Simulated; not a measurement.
# Ca started on an Al site next to H started midway between two neighbours in wurtzite AlN, 97 atoms, charge 0

All numbers come from an electronic-structure code (PAW, plane waves, no spin–orbit coupling) at the single k point (¼, ¼, ¼) without its symmetry partners. The atoms were relaxed with PBEsol in a fixed cell; other functionals are single points on those atoms unless said otherwise. The valence top and gap of the host come from its small cell on a dense mesh, with the band extrema sought between the mesh points, lined up by the mean potential, PBEsol gap 4.09 eV, HSE06 gap 5.54 eV.

Cell: a = 9.341 Å, b = 10.787 Å, c = 9.967 Å, α = 90.00°, β = 90.00°, γ = 90.00°.

Nearest atoms after relaxation, from the placed atom (for vacancies from the middle of the vacant sites): H at 1.95 Å, N at 2.12 Å, N at 2.13 Å, N at 2.25 Å, N at 2.32 Å, N at 2.85 Å, Al at 3.00 Å, Al at 3.00 Å.

Chemical potentials μ are those of reference phases of the elements at zero temperature by the same functional (the usual solids, diamond for C, grey Sn, and the molecules H2, N2, O2, F2, Cl2, Br2 and S8).

| functional | E(defect) − E(host) − Σ nμ + q·E_VBM (eV) | monopole (eV) | alignment (eV) | formation energy at E_F = VBM (eV) | moment (μB) | wall time, shared host |
| --- | --- | --- | --- | --- | --- | --- |
| PBEsol | 3.56 | 0.00 | 0.00 | 3.56 | 0 (no spin) | 2.4 min on 7 threads of Neoverse-V2 (relaxation) |
| HSE06 | 4.10 | 0.00 | 0.00 | 4.10 | 0 (no spin) | 5.2 min on 7 threads of Neoverse-V2 |

HSE06 one-electron levels near the gap (the ten most localised at most), from the host's valence top:

```tsv
level (eV)	spin	filling	atoms sharing it	element of the atom with most weight
-0.25	both	2.00	56.0	spread
-0.20	both	2.00	41.1	spread
-0.05	both	2.00	12.1	N
0.15	both	2.00	9.1	N
0.61	both	2.00	5.3	N
```

All elements are taken at their own reference at once; growth conditions shift these energies, within the limits that competing phases set.

One k point and a cell of this size can leave errors of several tenths of an eV in such numbers.
